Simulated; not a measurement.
**Mg3ZnO4 (I4/mmm) at 2 levels of theory**

One geometry, relaxed with PBE; plane waves with PAW potentials, scalar-relativistic. No spin polarisation. Gaps are the least over mesh and band path; pressure is positive in compression.

```cif
data_structure
_symmetry_space_group_name_H-M 'I4/mmm'
_symmetry_Int_Tables_number 139
_cell_length_a 4.2713
_cell_length_b 4.2713
_cell_length_c 8.5600
_cell_angle_alpha 90.000
_cell_angle_beta 90.000
_cell_angle_gamma 90.000
_cell_volume 156.16
loop_
_atom_site_label
_atom_site_type_symbol
_atom_site_symmetry_multiplicity
_atom_site_Wyckoff_symbol
_atom_site_fract_x
_atom_site_fract_y
_atom_site_fract_z
_atom_site_occupancy
Mg1 Mg 2 a 0.00000 0.00000 0.00000 1
Mg2 Mg 4 d 0.00000 0.50000 0.25000 1
Zn1 Zn 2 b 0.50000 0.50000 0.00000 1
O1 O 4 e 0.50000 0.50000 0.25473 1
O2 O 4 c 0.00000 0.50000 0.00000 1
```

```tsv
level	cutoff (eV)	k mesh	gap (eV)	pressure (GPa)
PBE	420	10×10×10	2.37	0.0
```

Problem. What comes out on the same cell with r2SCAN?

Solution.
| level | cutoff (eV) | k mesh | gap (eV) | pressure (GPa) |
| --- | --- | --- | --- | --- |
| r2SCAN | 500 | 10×10×10 | 3.06 | -6.0 |

The cell was found from a structure generator's guess, not taken from experiment.

Wall time of the runs with 8 atoms in the input, where recorded: PBE cell relaxation, 27 s; PBE single point, 72 s; r2SCAN single point, 1.9 min. They ran on one thread of Intel Xeon 6975P-C (Granite Rapids). This isn't a like-for-like benchmark. The hosts were shared, and the program was a development build.
